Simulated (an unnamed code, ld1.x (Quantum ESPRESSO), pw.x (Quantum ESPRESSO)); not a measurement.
# From atom to crystal: PAW potential for Hf

| Property | Result |
| --- | --- |
| Element | hafnium |
| Generator | ld1.x (Quantum ESPRESSO) 7.5 |
| Type | PAW |
| Functional | LDA (PW92) |
| Relativity | scalar-relativistic |
| Frozen core | [Kr] 4d10 4f14 |
| Valence charge | 12 |
| Reference configuration | 5s2 5p6 5d2 6s1 6p0 (charge +1) |
| Partial waves | 5s (bound): rcut 1.70, rcutus 1.85 bohr; 6s (bound): rcut 1.70, rcutus 1.85 bohr; 5p (bound): rcut 1.75, rcutus 2.00 bohr; 6p (bound, empty): rcut 1.75, rcutus 2.00 bohr; 5d (bound): rcut 2.40, rcutus 2.70 bohr; 5d channel at -0.2 Ry: rcut 2.40, rcutus 2.70 bohr; 5f channel at 0.3 Ry: rcut 1.65, rcutus 1.95 bohr; 5f channel at 2.65 Ry: rcut 1.65, rcutus 1.95 bohr |
| Local potential | all-electron potential smoothed inside 1.60 bohr (lloc = -2) |
| Core correction | Bessel-smoothed model core inside 1.30 bohr |
| Augmentation charge | PSQ, radius 1.75 bohr |

Atomic tests: ghost test: ghost state, extra bound levels that the all-electron valence spectrum of the same l lacks: f at -17.2 eV (s, p not tested); a true bound ghost makes a file unfit for plane-wave use (spherical-Bessel basis up to 400 Ry, 20 bohr box); largest excitation error: -74 meV (all-electron minus pseudo) for 5s2 5p6 5d1 6s0 6p0, out of 7 test configurations; lowest eigenvalue of the overlap operator: -2.77 (p channel); it is negative, so in a basis up to 400 Ry S is not positive definite.

Crystal test: fcc Hf in pw.x 7.5, no spin, 13³ k-points, Fermi–Dirac smearing 0.01 Ry, cutoffs 40/320 Ry. The lattice is a test structure that the element need not adopt, and mesh and smearing are coarse.

pw.x input:

```
&control
  calculation='scf', prefix='x', pseudo_dir='./', outdir='./tmp', tstress=.true., disk_io='low'
/
&system
  ibrav=0, nat=1, ntyp=1, ecutwfc=40, ecutrho=320, nbnd=14,
  occupations='smearing', smearing='fd', degauss=0.01
/
&electrons
  conv_thr=1e-09, mixing_beta=0.4, electron_maxstep=70
/
ATOMIC_SPECIES
Hf 1.0 Hf.UPF
CELL_PARAMETERS angstrom
  0.00000000 2.18124554 2.18124554
  2.18124554 0.00000000 2.18124554
  2.18124554 2.18124554 0.00000000
ATOMIC_POSITIONS crystal
Hf 0.0000 0.0000 0.0000
K_POINTS automatic
13 13 13 0 0 0
```

```bash
pw.x < Hf.scf.in > Hf.scf.out
```

Question: How does the run end?

Answer: Failed (cdiaghg: S matrix not positive definite). The atomic test gives a lowest overlap eigenvalue of -2.77 in the p channel. Note: ghost state, extra bound levels that the all-electron valence spectrum of the same l lacks: f at -17.2 eV (s, p not tested). A true bound ghost makes a file unfit for plane-wave use. Its overlap operator is not positive definite. The log shows:

```
Message from routine setup:
     using ibrav=0 with symmetry is DISCOURAGED, use correct ibrav instead
     lattice parameter (alat)  =       5.8293  a.u.
     unit-cell volume          =     140.0684 (a.u.)^3
     number of electrons       =        12.00
     number of Kohn-Sham states=           14
     kinetic-energy cutoff     =      40.0000  Ry
     charge density cutoff     =     320.0000  Ry
     scf convergence threshold =      1.0E-09
     Exchange-correlation= SLA  PW   NOGX NOGC
     number of k points=    84  Fermi-Dirac smearing, width (Ry)=  0.0100
     iteration #  1     ecut=    40.00 Ry     beta= 0.40
     Error in routine cdiaghg (44):
     S matrix not positive definite
```
